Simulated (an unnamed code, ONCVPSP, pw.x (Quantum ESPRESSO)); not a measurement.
**From atom to crystal: ONCV potential for Ti**

Ti (Z = 22), optimised norm-conserving Vanderbilt (ONCV), made with ONCVPSP 4.0.1.1 (patched build) (PBE, scalar-relativistic). Core [Ar], reference 3d2 4s2. Waves: 4s: rc 2.30 bohr, ncon 4, nbas 8, qcut 2.6 1/bohr, 2 projectors, debl 1.3 Ha; p scattering state at 0.42 Ha: rc 2.65 bohr, ncon 4, nbas 8, qcut 2.7 1/bohr, 1 projector; 3d: rc 2.55 bohr, ncon 4, nbas 9, qcut 7.2 1/bohr, 2 projectors, debl 0.4 Ha. Local part: polynomial inside 1.85 bohr (lpopt 5, dvloc0 0 Ha). Core correction: Teter function, parameters optimised by the program.

In the p channel the program set the typed energies aside and used 0.050 Ha.

Crystal test: bcc Ti in pw.x 7.5, no spin, 14³ k-points, Fermi–Dirac smearing 0.01 Ry, cutoffs 50/200 Ry. The reference is all-electron LAPW (unnamed code) with the same functional, mesh and smearing; V0 and B0 come from Birch–Murnaghan fits to the pressures at five volumes. Errors are pseudo minus all-electron; Δ is the rms difference of the E(V) curves that follow from these fits, minima aligned, over ±6 % about the mean V0. Mesh and smearing are coarse, so the numbers serve the comparison and aren't converged zero-temperature values; the lattice is a test structure that the element need not adopt.

```csv
V (Å³/atom),P all-electron (GPa),P pseudo (GPa)
16.476,6.10,6.71
16.909,3.01,3.63
17.343,0.23,0.79
17.777,-2.25,-1.68
18.210,-4.47,-3.89
```

All-electron: a0 = 3.264 Å (V0 = 17.38 Å³/atom), B0 = 104.1 GPa.

Pseudopotential: mean pressure error (GPa): +0.59; a0 (Å): 3.270; a0 error (%): +0.19; B0 error (%): -1.6; Δ (meV/atom): 2.2. The generator flags a localised state at positive energy (s at 29 eV).

Q: At the middle volume, how do free energy and pressure move when the wave cutoff is lowered (ecutrho kept at four times it)?

A:

| cutoff (Ry) | shift of F (meV/atom) | shift of P (GPa) |
| --- | --- | --- |
| 22 | +1742.4 | -56.01 |
| 30 | +149.9 | -10.36 |
| 40 | +1.8 | -0.15 |

The run at the middle volume (104 k-points, 7 iterations) took about 3.5 s on one core of a shared host (AMD EPYC 9R45 96-Core Processor, 96 threads, 376 GiB, load 49).
